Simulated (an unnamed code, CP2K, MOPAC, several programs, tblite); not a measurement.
**Many methods on one cell: Ge₂Te₃Pb (ordering on rocksalt)**

Ge₂Te₃Pb, ordered on the rocksalt lattice (I4/mmm) with 6 atoms a cell, relaxed with r2SCAN in the unnamed code, was computed with several methods. It is tetragonal, I4/mmm (No. 139); a = 4.386 Å, c = 18.548 Å in the conventional setting, 29.73 Å³ an atom. Around Ge lie 6 Te at 2.89–3.15 Å; around Te lie 5 Ge at 2.89–3.10 Å and 1 Pb at 3.23 Å; around Te lie 4 Pb at 3.10 Å and 2 Ge at 3.15 Å; around Pb lie 6 Te at 3.10–3.23 Å. (Calculated; spin-unpolarised; the phase may be known or hypothetical.)

Space group I4/mmm (No. 139). a = 4.386 Å, b = 4.386 Å, c = 18.548 Å, α = 90.00°, β = 90.00°, γ = 90.00°
```csv
atom,site,symmetry,x,y,z
Ge,4e,4mm,0.5000,0.5000,0.3302
Te,4e,4mm,0.5000,0.5000,0.1743
Te,2a,4/mmm,0.0000,0.0000,0.0000
Pb,2b,4/mmm,0.5000,0.5000,0.0000
```

Gaps and times are for a single point on this cell; volume and bulk modulus come from each method's own relaxation or energy curve at fixed shape, which is too stiff where a cell has free coordinates or axes. Times are rough, from shared hosts (Arm Neoverse V1), and each method has its own mesh and cell size. A double dagger marks a value from a curve with shape and coordinates held. PM6 (MOPAC), PM7 (MOPAC), GFN1-xTB (tblite) treat a cluster of cells at its zone centre, which samples few k points: where these miss a band edge, the gap comes out too large for that reason alone. Gaps from k meshes are read at a limited set of points (mesh, symmetry points, PBE's band edges), so each method's own least gap may be somewhat smaller. xTB and the PM methods were fitted mostly to molecules, and can miss a solid's gap by electronvolts. Minimal bases can be far off for gaps. d marks a direct gap, i an indirect one (no mark: not told apart), a dash a value that wasn't computed or didn't pass its checks.

```
                          method              kind  gap (eV)  own volume (Å³/atom)  bulk modulus (GPa)  atoms computed  processor time
                     PM7 (MOPAC)    semi-empirical      6.26                28.19‡                200‡              48
                     PM6 (MOPAC)    semi-empirical      2.64                     –                   –              48
               GFN1-xTB (tblite)     tight binding      0.13                     –                   –              48
light PBE (260 eV, its own mesh)  light plane-wave    0.52 i                     –                   –               6             6 s
                             PBE         semilocal    0.50 i                 30.22                 44‡               6            43 s
                  PBE/SZV (CP2K)       small basis    0.71 i                32.37‡                 49‡               6
                          r2SCAN         semilocal    0.49 i                 29.73                 48‡               6            74 s
                 PBE/DZVP (CP2K)       small basis    0.50 i                30.56‡                 44‡               6
```

Against r2SCAN (0.49 eV) the nearest gap at the points sampled is that of PBE (0.00 eV) and the farthest that of PM7 (MOPAC) (+5.76 eV). r2SCAN is only a yardstick of convenience: semilocal gaps usually lie below measured ones, which GLLB-SC and hybrids aim to mend.

Volumes against r2SCAN's: PBE +1.6 %.

Runs without a result: GFN2-xTB (tblite) (single point), GLLB-SC (GPAW) (single point).

Spin-orbit coupling is left out; in compounds of Pb, Bi, Tl or Hg it can lower a gap by up to about 1 eV, split its edges or invert the bands.
